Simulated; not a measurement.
Theory: DFT PBE, scalar-relativistic, plane waves, PAW. The screen uses 420 eV, coarse Γ-centred meshes (up to 0.6 Å⁻¹ on the start cell), Gaussian smearing of 0.2 eV, tolerances of 0.08 eV/Å and 0.8 GPa and 16 steps at most, with the symmetry of each start kept. No spin polarisation. Energies are free energies per atom, good to about 0.1 eV/atom between metallic cells, end volumes are rough, and groups of ends are read at 0.1 Å.

Two trial cells of LaHfO, not yet relaxed:

A.

```
La Hf O
1.0
     3.38937    0.00000    0.00000
     0.00000    3.38937    0.00000
     0.00000    0.00000    5.77474
La Hf O
1 1 1
Direct
  0.50000 0.50000 0.82826
  0.00000 0.00000 0.63512
  0.00000 0.00000 0.91689
```

B.

```
La Hf O
1.0
     4.03089    0.00000    0.00000
     0.00000    4.06555    0.00000
     0.00000    0.00000    6.24936
La Hf O
2 2 2
Direct
  0.00000 0.50000 0.60500
  0.50000 0.00000 0.39500
  0.50000 0.50000 0.94900
  0.00000 0.00000 0.05100
  0.50000 0.50000 0.37300
  0.00000 0.00000 0.62700
```

Question: Compare their energies before and after the relaxation.

Answer: As given, B is lower by 1.08 eV/atom. Relaxed, A is lower by 0.21 eV/atom, so the order turns round. A goes from P4mm at 22.1 Å³/atom to P4/mmm at 19.7 Å³/atom and gains 2.71 eV/atom. B goes from Pmmn at 17.1 Å³/atom to Pmmn at 22.5 Å³/atom and gains 1.41 eV/atom. The closest pair in A goes from Hf–O at 1.63 Å to Hf–O at 2.15 Å. The closest pair in B goes from La–O at 2.04 Å to Hf–O at 2.03 Å. At the end: counting O atoms around Hf and La (those within 1.25 times the shortest such distance or 1.15 times the sum of covalent radii, 1.27 where that leaves under three; a plus sign parts nearer from farther groups), A has La 4, Hf 2 and B has La 2+2, Hf 1.

These runs have no spin–orbit coupling, which can matter for Hf.

Of two of the runs behind this (PBE cell relaxation; inputs of 3 to 6 atoms), the shorter took 51 s of wall time and the longer 69 s, on one thread of Intel Xeon 6975P-C (Granite Rapids). Launch command: `dft run input.yaml --threads 1 --pin off --max-ram 2560MiB --backend cpu --events-out ev --progress --plain --runs-dir out`. The hosts were shared, and the program was a development build.
